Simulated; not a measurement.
LuAsO4 (zircon structure)

The computed numbers are results of PBE, scalar-relativistic (no spin polarisation) in a plane-wave PAW code at 420 eV, Γ-centred 6×6×6 mesh, 0.05 eV Gaussian smearing. The datasets are the program's generated set soft_2.

```
As Lu O
1.0
    -3.52476    3.52476    3.14484
     3.52476   -3.52476    3.14484
     3.52476    3.52476   -3.14484
As Lu O
2 2 8
Direct
  0.50000 0.50000 0.00000
  0.25000 0.75000 0.50000
  0.75000 0.25000 0.50000
  0.00000 0.00000 0.00000
  0.13848 0.32070 0.81778
  0.61152 0.92930 0.68222
  0.24708 0.92930 0.31778
  0.50292 0.32070 0.18222
  0.67930 0.86152 0.18222
  0.07070 0.75292 0.68222
  0.07070 0.38848 0.31778
  0.67930 0.49708 0.81778
```

The start was a prototype's sites filled with these elements; the Crystallography Open Database holds the compound in this structure.

The cell has space group I4_1/amd (read at 0.01 Å). In it the stress is 0.03, 0.03, 0.00, 0.00, 0.00, 0.00 GPa and the largest force component 0.001 eV/Å. Each change below starts from this cell, without further relaxation. Stress is in GPa, positive in compression, in the order xx, yy, zz, yz, xz, xy; energies are counted from the cell above.

Task: One atom was moved along a Cartesian axis, and these forces appeared. Which atom, and about how far?
```
atom  Fx (eV/Å)      Fy      Fz
 As1      0.699   0.000   0.394
 As2     -0.019   0.000   0.014
 Lu3      0.053   0.000   0.028
 Lu4      0.074   0.000  -0.007
  O5      0.004   0.042   0.044
  O6      0.037   0.039  -0.028
  O7      0.037  -0.039  -0.028
  O8      0.004  -0.042   0.044
  O9     -1.182   0.000  -0.499
 O10      0.019   0.000   0.008
 O11      0.014   0.000   0.047
 O12      0.261   0.000  -0.016
```

Result: Atom 9 (O) is moved by 0.05 Å along x; the energy changes by 30.1 meV per cell.

Task: One atom was moved along a Cartesian axis, and these forces appeared. Which atom, and about how far?
```
atom  Fx (eV/Å)      Fy      Fz
 As1      0.000  -0.067  -0.053
 As2      0.000   4.419  -3.650
 Lu3      0.000   0.349   0.144
 Lu4      0.000  -0.179  -0.035
  O5      0.000   0.062  -0.005
  O6      0.000   1.349   0.070
  O7      0.000  -6.226   3.825
  O8      0.000   0.053  -0.155
  O9     -0.125   0.125   0.084
 O10      0.139  -0.005  -0.154
 O11     -0.139  -0.005  -0.154
 O12      0.125   0.125   0.084
```

Result: Atom 7 (O) is moved by 0.20 Å along y; the energy changes by 577.2 meV per cell.

Task: What stress follows from an engineering strain of -1 % in yy, atoms carried along?

Result: 0.16, 3.30, 1.22, 0.00, 0.00, 0.00 GPa; the energy changes by 16.0 meV per cell. The gap on the mesh goes from 3.67 eV to 3.75 eV.
| atom | Fx (eV/Å) | Fy | Fz |
| --- | --- | --- | --- |
| As1 | 0.000 | 0.000 | 0.346 |
| As2 | 0.000 | 0.000 | -0.346 |
| Lu3 | 0.000 | 0.000 | 0.012 |
| Lu4 | 0.000 | 0.000 | -0.012 |
| O5 | 0.000 | -0.220 | -0.116 |
| O6 | 0.000 | 0.220 | 0.116 |
| O7 | 0.000 | -0.220 | 0.116 |
| O8 | 0.000 | 0.220 | -0.116 |
| O9 | -0.010 | 0.000 | -0.034 |
| O10 | -0.010 | 0.000 | 0.034 |
| O11 | 0.010 | 0.000 | 0.034 |
| O12 | 0.010 | 0.000 | -0.034 |
The change of the stress over the strain gives a clamped-atom stiffness of about 328 GPa for this component, a secant value that lies under the elastic constant in tension and over it in compression, by several per cent for each per cent of strain.
In a harmonic crystal the energy would rise by V(½Cε² − σ₀ε), with σ₀ the stress of the unstrained cell, = 16.2 meV, which matches.

Task: What stress follows from an engineering strain of 2 % in zz, atoms carried along?

Result: -2.17, -2.17, -6.76, 0.00, 0.00, 0.00 GPa; the energy changes by 67.1 meV per cell. The gap on the mesh goes from 3.67 eV to 3.40 eV.
| atom | Fx (eV/Å) | Fy | Fz |
| --- | --- | --- | --- |
| As1 | 0.000 | 0.000 | 0.000 |
| As2 | 0.000 | 0.000 | 0.000 |
| Lu3 | 0.000 | 0.000 | 0.000 |
| Lu4 | 0.000 | 0.000 | 0.000 |
| O5 | 0.000 | 0.197 | 0.193 |
| O6 | 0.000 | -0.197 | -0.193 |
| O7 | 0.000 | 0.197 | -0.193 |
| O8 | 0.000 | -0.197 | 0.193 |
| O9 | -0.197 | 0.000 | -0.193 |
| O10 | -0.197 | 0.000 | 0.193 |
| O11 | 0.197 | 0.000 | 0.193 |
| O12 | 0.197 | 0.000 | -0.193 |
The change of the stress over the strain gives a clamped-atom stiffness of about 338 GPa for this component, a secant value that lies under the elastic constant in tension and over it in compression, by several per cent for each per cent of strain.
In a harmonic crystal the energy would rise by V(½Cε² − σ₀ε), with σ₀ the stress of the unstrained cell, = 66.0 meV, which matches.

Task: All atoms and the cell are disturbed at random:
```xyz
12
Lattice="-3.5009 3.4958 3.1009 3.5157 -3.5159 3.1399 3.5270 3.5420 -3.1234" Properties=species:S:1:pos:R:3 pbc="T T T"
As   -0.0039    0.0045    3.0925
As    3.5190   -0.0161    1.5773
Lu    0.0433    3.5355    1.5691
Lu   -0.0274    0.0124    0.0291
O     3.5089    2.2842   -1.1160
O     3.5348    1.3103    2.7052
O     3.5427   -1.2793    2.6958
O     0.0418    1.2703    2.0294
O     1.2553   -0.0570    4.1873
O     4.8398   -0.0064    0.4457
O     2.2198    0.0138    0.4537
O     2.2586    3.5157    1.0773
```
Give the energy change, the stress and the forces.

Result: 240.8 meV per cell; stress 1.39, 3.40, 4.82, -0.97, 0.29, -0.12 GPa. The gap on the mesh goes from 3.67 eV to 3.75 eV.
```
atom  Fx (eV/Å)      Fy      Fz
 As1      0.029  -0.407   1.377
 As2      0.227   1.262  -0.171
 Lu3     -0.318   0.006  -0.312
 Lu4      0.368  -0.223  -0.679
  O5     -0.042  -1.340  -1.017
  O6     -0.001  -0.894  -0.528
  O7     -0.036  -0.301   0.227
  O8     -0.138   1.607  -1.271
  O9      1.346   0.116   1.071
 O10     -1.020   0.083   0.465
 O11      0.558  -0.066   0.123
 O12     -0.972   0.157   0.715
```

Kohn–Sham gaps of semilocal functionals lie under measured ones, often by a third or more. Spin–orbit coupling, which matters for such heavy elements, is left out. The relaxed cell is 4 % larger in volume than the cell of this structure in the Crystallography Open Database (12.53 Å³/atom, 1973).

Time and hardware: 6 timed runs behind this (PBE single point; inputs of 12 atoms) needed 4.5 to 23 s of wall time each (median 17 s), on 4 threads of Intel Xeon Gold 6455B (Sapphire Rapids). Launch command: `dft run input.yaml --threads 4 --pin off --max-ram 8192MiB --backend cpu --events-out ev --progress --plain --runs-dir out`. The hosts were shared with other jobs. The program was a development build.
